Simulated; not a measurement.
Theory: DFT PBE, scalar-relativistic, plane waves, PAW. Settings: cutoff 420 eV, Γ-centred meshes spaced at most about 0.3 Å⁻¹, and about 0.25 Å⁻¹ or finer for metals (2π included), Gaussian smearing. No spin polarisation.

These are static total energies at zero pressure.

Two relaxed structures of CdTe2Pb3:

A.

```xyz
6
Lattice="4.0963 0.0000 0.0000 0.0000 4.0963 0.0000 0.0000 0.0000 11.3108" Properties=species:S:1:pos:R:3 pbc="T T T"
Cd    2.0482    2.0482    1.9553
Te    0.0000    0.0000    0.0106
Te    2.0482    2.0482    5.8082
Pb    0.0000    0.0000    7.2427
Pb    0.0000    0.0000    3.4234
Pb    2.0482    2.0482    9.8368
```

B.

```xyz
6
Lattice="7.6308 0.0000 0.0000 -3.8154 6.6085 0.0000 0.0000 0.0000 4.5866" Properties=species:S:1:pos:R:3 pbc="T T T"
Cd    0.0000    0.0000    2.2933
Te    0.0000    4.4057    0.0000
Te    3.8154    2.2028    0.0000
Pb    3.1518    0.0000    2.2933
Pb   -1.5759    2.7296    2.2933
Pb    2.2395    3.8789    2.2933
```

Problem. Which is lower in energy, and by how much?

Solution. A is lower, by 43 meV/atom. A has space group P4mm (No. 99), 31.6 Å³/atom and no gap on its mesh; B has space group P-62m (No. 189), 38.5 Å³/atom and no gap. Counting Te atoms around Cd and Pb (those within 1.25 times the shortest such distance or 1.15 times the sum of covalent radii; a plus sign parts nearer from farther groups; the shortest distance is added where it is long for a bond; a slash parts the counts of unlike sites), A has Cd 4+1 from 3.5 Å, Pb 4/1+4 from 3.4 Å/4+1 and B has Cd 12 from 5.0 Å, Pb 4. In A, Cd is surrounded by 5 Pb at 3.25–3.43 Å, 4 Te at 3.49 Å, 1 Te at 3.85 Å and 4 Cd at 4.10 Å; Te on its first site is surrounded by 5 Pb at 3.25–3.41 Å, 4 Cd at 3.49 Å, 1 Pb at 4.08 Å and 4 Te at 4.10 Å; around Pb on its first site lie 4 Te at 3.23 Å, 9 Pb at 3.82–4.10 Å and 1 Te at 4.08 Å; 3 more sites not described. In B, Cd is surrounded by 3 Pb at 3.15 Å; around Te lie 6 Pb at 3.25 Å; Pb is surrounded by 1 Cd at 3.15 Å and 4 Te at 3.25 Å. Both come from invented guesses. The lowest form computed isn't among them: it has space group C2/m (No. 12), 33.7 Å³/atom and lies 86 meV/atom below the best shown.

No dispersion correction is applied, so the spacing and binding between layers, chains or molecules are poorly described (P4mm), and this can change margins and order among such cells. These runs have no spin–orbit coupling, which can matter for Pb and Te. Cells relaxed within their symmetry can be saddle points. Some structure types and database cells were kept out of the candidates from the start, so a known form may be missing.
